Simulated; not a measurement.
Input

```yaml
crystal:
  lattice:
    - [-4.4377574087, 4.4379705162, 2.4268373773]
    - [4.4379705162, -4.4377574087, 2.4268373773]
    - [4.4777429893, 4.4777429893, -2.4264470705]
  atoms:
    - { symbol: Rb, position: [0.9999991224, 8.776e-07, 0.0] }
    - { symbol: Rb, position: [0.7500008776, 0.2499991224, 0.5] }
hamiltonian:
  xc: r2scan
  pseudopotentials:
    kind: paw_fr
    paw:
      Rb: "pseudopotentials/Rb.paw"
basis:
  ecutwfc: 500
  fft_grid_basis: typed
kpoints:
  mp_grid: { grid: [8, 8, 5], shift: [0, 0, 0] }
magnetization:
  noncollinear: true
  spin_orbit: true
scf:
  occupations: { method: fermi_dirac, width: 0.1 }
```

Terminal output

```
Engine: dft, x86_64-unknown-linux-gnu
Pseudopotentials: kind: paw_fr
Pseudopotential: Rb, paw_fr, valence charge 9, recommended cutoff 500 eV (meta_gga) 
Functional definition: r2SCAN
  parameter k0 = 0.174
  parameter k1 = 0.065
  parameter a1 = 4.9479
  exchange = r2scan_x(k0 = k0, k1 = k1, a1 = a1)
  correlation = r2scan_c
non-collinear run that drives no moment, with spin-orbit: no starting moment large enough to seed its density (crystal.atoms[].spin), no starting occupations that ask for one, no magnetisation constraint and no magnetic field, so the semilocal B_xc is pinned to zero
Crystal: 2 atoms, lattice volume = 192.905 Å³
Basis set: ecut = 500 eV, 4877 PW (Γ), exchange–correlation on 200×200×200 points (64 copies of the dense FFT grid, shifted against one another)
Bands: 26, of which v1, the nominal top of the filled ones, is band 18 counted from 1 (17 counted from 0)
Symmetry: 4 space group operations + 4 with time reversal
Magnetic group: BNS 15.86 (UNI 93), of the structure as read, at distance tolerance 5.8e-5 Å
k-points: 93 of 320
Projection manifold: j_resolved (fully-relativistic pseudo-atomic orbitals)
Non-local potential: Rb, projectors of the file, l = 0: 3, l = 1: 4, l = 2: 4
PAW form: soft (Blöchl's): semilocal exchange-correlation on the pseudo side does not see the compensation charge
PAW frozen core: Rb, regenerated for the run's functional (the file was generated under x = pbe(κ = 0.804, μ = 0.2195149727645171), c = pbe(β = 0.06672455060314922))
PAW one-centre angular grid: Rb, 302 points (default); XC on 224 Gauss nodes
Initial density: superposition of atomic densities (chi_scale 0.1, normalization cell)
Initial wavefunctions: pseudopotential atomic-orbital guess
Functional: x = r2scan, c = r2scan; τ floored in thin density (d = 2e-4 eV/Å³)
iter 1 solved again at ethr=3.58e-4 eV; its pass at ethr=3.10e-3 eV (dr2=6.44e-2 eV) is discarded
SCF iter   1: F=—  HF=-6547.777779 eV  |F-HF|=—  |Δ(HF+E_count)|=         —  Δρ=3.80e-3  dr2=6.14e-2  dr2_τ=6.71e-4  dr2_m=0.00e0 (ungated)  ethr=3.58e-4  |M|=0.00e0 ∫|m|=0.00e0 μB  |m|>n=0.0e0 m-floor=0.0e0 τ_xc=0.0e0  β_m=0.30  ⟨swp⟩=1.1  Hψ=9606  notcnv=0
spin=Noncollinear: Kerker preconditioning applied to the charge; magnetization (m_x, m_y, m_z) channels mix plain (no charge-response kernel on spin).
SCF iter   2: F=—  HF=-6547.812962 eV  |F-HF|=—  |Δ(HF+E_count)|=   3.52e-2  Δρ=3.03e-3  dr2=4.73e-2  dr2_τ=1.08e-4  dr2_m=0.00e0 (ungated)  ethr=3.41e-4  |M|=0.00e0 ∫|m|=0.00e0 μB  |m|>n=0.0e0 m-floor=0.0e0 τ_xc=0.0e0  β_m=0.53  ⟨swp⟩=2.0  Hψ=1644  notcnv=0
SCF iter   3: F=—  HF=-6547.827002 eV  |F-HF|=—  |Δ(HF+E_count)|=   1.40e-2  Δρ=1.11e-3  dr2=8.55e-3  dr2_τ=1.65e-5  dr2_m=0.00e0 (ungated)  ethr=2.63e-4  |M|=0.00e0 ∫|m|=0.00e0 μB  |m|>n=0.0e0 m-floor=0.0e0 τ_xc=0.0e0  β_m=0.80  ⟨swp⟩=2.2  Hψ=2238  notcnv=0
SCF iter   4: F=—  HF=-6547.834443 eV  |F-HF|=—  |Δ(HF+E_count)|=   7.44e-3  Δρ=4.27e-4  dr2=1.16e-3  dr2_τ=8.32e-7  dr2_m=0.00e0 (ungated)  ethr=4.75e-5  |M|=0.00e0 ∫|m|=0.00e0 μB  |m|>n=0.0e0 m-floor=0.0e0 τ_xc=0.0e0  β_m=0.77  ⟨swp⟩=2.0  Hψ=2236  notcnv=0
SCF iter   5: F=—  HF=-6547.833076 eV  |F-HF|=—  |Δ(HF+E_count)|=   1.37e-3  Δρ=1.39e-4  dr2=7.82e-5  dr2_τ=7.69e-7  dr2_m=0.00e0 (ungated)  ethr=6.43e-6  |M|=0.00e0 ∫|m|=0.00e0 μB  |m|>n=0.0e0 m-floor=0.0e0 τ_xc=0.0e0  β_m=0.88  ⟨swp⟩=3.0  Hψ=2016  notcnv=0
SCF iter   6: F=—  HF=-6547.833186 eV  |F-HF|=—  |Δ(HF+E_count)|=   1.09e-4  Δρ=4.17e-5  dr2=1.01e-5  dr2_τ=2.53e-8  dr2_m=0.00e0 (ungated)  ethr=4.35e-7  |M|=0.00e0 ∫|m|=0.00e0 μB  |m|>n=0.0e0 m-floor=0.0e0 τ_xc=0.0e0  β_m=0.94  ⟨swp⟩=2.1  Hψ=1470  notcnv=0
SCF iter   7: F=—  HF=-6547.833181 eV  |F-HF|=—  |Δ(HF+E_count)|=   4.97e-6  Δρ=1.24e-5  dr2=7.81e-7  dr2_τ=7.83e-9  dr2_m=0.00e0 (ungated)  ethr=5.62e-8  |M|=0.00e0 ∫|m|=0.00e0 μB  |m|>n=0.0e0 m-floor=0.0e0 τ_xc=0.0e0  β_m=0.97  ⟨swp⟩=3.0  Hψ=1984  notcnv=0
SCF iter   8: F=—  HF=-6547.833181 eV  |F-HF|=—  |Δ(HF+E_count)|=   5.65e-7  Δρ=4.20e-6  dr2=1.44e-7  dr2_τ=3.53e-11  dr2_m=0.00e0 (ungated)  ethr=4.34e-9  |M|=0.00e0 ∫|m|=0.00e0 μB  |m|>n=0.0e0 m-floor=0.0e0 τ_xc=0.0e0  β_m=0.99  ⟨swp⟩=2.0  Hψ=1928  notcnv=0
SCF iter   9: F=-6547.833181 eV  HF=-6547.833181 eV  |F-HF|=2.98e-9  |Δ(HF+E_count)|=   4.68e-8  Δρ=1.90e-6  dr2=1.83e-8  dr2_τ=1.90e-11  dr2_m=0.00e0 (ungated)  ethr=5.56e-10  |M|=0.00e0 ∫|m|=0.00e0 μB  |m|>n=0.0e0 m-floor=0.0e0 τ_xc=0.0e0  ⟨swp⟩=2.8  Hψ=2531  notcnv=0
SCF 1 converged in 9 iterations: F = -6547.833181 eV  dr2 = 1.83e-8
SCF converged after 9 iterations
Magnetization: |M| = 0.0000 μB,  M = (+0.0000, +0.0000, +0.0000) μB
Absolute magnetization: 0.0000 μB (∫|m|)
  site 0: m = (+0.0000, +0.0000, +0.0000) μB, |m| = 0.0000 μB  (R = 1.91 Å)
  site 1: m = (+0.0000, +0.0000, +0.0000) μB, |m| = 0.0000 μB  (R = 1.91 Å)
Free energy (F): -6547.833181 eV
Harris-Foulkes:  -6547.833181 eV  (|F-HF|=2.98e-9)
Internal energy: -6547.775950 eV  (E = F + TS)
E sigma→0 (E₀):  -6547.804565 eV
Entropy (-TS):   -0.057232 eV (-28.616 meV/atom)
Fermi energy:    1.784096 eV
--- Per-component energies (eV) ---
  E_band       = -255.826326
  E_kinetic    = 382.401058
  E_local      = -1453.616722  (includes V_loc(G=0)·N_el)
  E_nonlocal   = 345.035449
  E_hartree    = 413.107177
  E_xc         = -245.908035
  E_vxc        = -297.300601  (∫ρ·V_xc dr)
  E_paw        = -5261.555018  (= ΣΔE_a)
  E_vpaw       = -75.122194  (= ΣTr[D̂ρ^β])
  E_aug_tail   = -0.000001  (compensation charges beyond the density's cutoff)
  E_vtau       = 16.563593  (kinetic-family band-sum trace: ∫τ·v_τ [+ j·A + Jᵃ·Aᵃ] dr)
  E_ewald      = -726.945835
  E_core_change = -0.294022  (= ΣΔE_core)
  E_smearing   = -0.057232  (= −TS)
  E_closure    = -0.000000  (closes the sum)
  Σ components = -6547.833181   (vs F -6547.833181, Δ=0.00e0)
```

Command:

```sh
dft run input.yaml --threads 1 --pin off --max-ram 3584MiB --backend cpu --events-out ev --progress --plain --runs-dir out
```

On 1 thread of Intel(R) Xeon(R) Platinum 8259CL CPU @ 2.50GHz (Skylake/Cascade Lake) (shared host) this took about 210 s of wall time and 200 s of CPU time.
